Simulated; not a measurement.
Pb, omega (AlB2-type): geometry optimisation

Computed with DFT, BLYP, plane waves (420 eV) with PAW, scalar-relativistic. The PAW files were generated under PBE, with cores re-solved for the functional.

k-point mesh 7×7×9, Fermi-Dirac smearing 0.1 eV, no spin polarisation. Cell and atoms relax.

Starting structure:

```
CELL_PARAMETERS angstrom
5.55485 0.00000 0.00000
-2.77743 4.81064 0.00000
0.00000 0.00000 3.40512
ATOMIC_POSITIONS crystal
Pb 0.00000 0.00000 0.00000
Pb 0.33333 0.66667 0.50000
Pb 0.66667 0.33333 0.50000
```

Task: What cell does the relaxation end in?

Result: P6/mmm with a = 5.893 Å, c = 3.505 Å (c/a = 0.595); 35.14 Å³ per atom against 30.33 at the start (15.8 %).

Task: How much energy does the relaxation gain?

Result: 83.4 meV per atom.

Path of the relaxation (the plane waves are chosen anew near the end, which can shift the energy a little):

```csv
step,E − E(final) (meV/atom),V (Å³/atom),P (GPa),max force (eV/Å)
0,83.37,30.331,6.31,0.000
1,1.73,34.848,0.25,0.000
2,1.14,35.067,0.06,0.000
3,0.70,35.229,-0.08,0.000
4,0.59,35.137,0.01,0.000
5,0.00,35.137,0.01,0.000
```

Cost: the BLYP relaxation behind this (3 atoms in its input) took 14 s (wall time) on 2 threads (processor not recorded). The program was a development build.
